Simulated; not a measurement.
Theory: DFT PBE, scalar-relativistic, plane waves, PAW. All cells share a 420 eV cutoff and Γ-centred k meshes spaced at most about 0.3 Å⁻¹ (2π included). No spin polarisation.

All energies are static (0 K, no zero-point motion).

Two relaxed structures of BeZn₂O₃:

A.

```
CELL_PARAMETERS angstrom
-1.51235 4.60481 2.21058
1.51235 -4.60481 2.21058
1.51235 4.60481 -2.21058
ATOMIC_POSITIONS crystal
Be 0.00768 0.00768 0.00000
Zn 0.66569 0.00409 0.66160
Zn 0.34248 0.00409 0.33840
O 0.06723 0.21512 0.85211
O 0.36301 0.21512 0.14789
O 0.80390 0.30390 0.50000
```

B.

```
CELL_PARAMETERS angstrom
1.47812 -2.92726 0.00000
1.47812 2.92726 0.00000
0.00000 0.00000 15.34344
ATOMIC_POSITIONS crystal
Be 0.25143 0.74857 0.99169
Be 0.74857 0.25143 0.49169
Zn 0.24344 0.75656 0.66057
Zn 0.43316 0.56684 0.33829
Zn 0.56684 0.43316 0.83829
Zn 0.75656 0.24344 0.16057
O 0.25209 0.74791 0.88806
O 0.25136 0.74864 0.53293
O 0.44234 0.55766 0.21094
O 0.55766 0.44234 0.71093
O 0.74791 0.25209 0.38806
O 0.74864 0.25136 0.03293
```

Task: Which would you expect to be lower, and how large is the difference?

Result: A is lower, by 56 meV/atom. A has Be and Zn ordered on zinc blende sites, space group Imm2 (No. 44), 10.3 Å³/atom and a gap of 1.72 eV on its mesh; B has space group Cmc2_1 (No. 36), 11.1 Å³/atom and a gap of 1.39 eV. Counting O atoms around Be and Zn (those within 1.25 times the shortest such distance or 1.15 times the sum of covalent radii, 1.27 where that leaves under three), A has Be 4, Zn 4 and B has Be 3, Zn 4. The denser one is the lower, and pressure would at first widen the difference. Origin: A, invented; B, invented, then shaken at random and relaxed again. The lowest form computed isn't among them: it has Be and Zn ordered on wurtzite sites, space group Cmc2_1 (No. 36), 10.2 Å³/atom and lies 40 meV/atom below the best shown.

Kohn–Sham gaps at this level usually fall short of measured ones. Cells relaxed within their symmetry can be saddle points. Some candidate types were left out of the draw beforehand, so a known form may be missing.
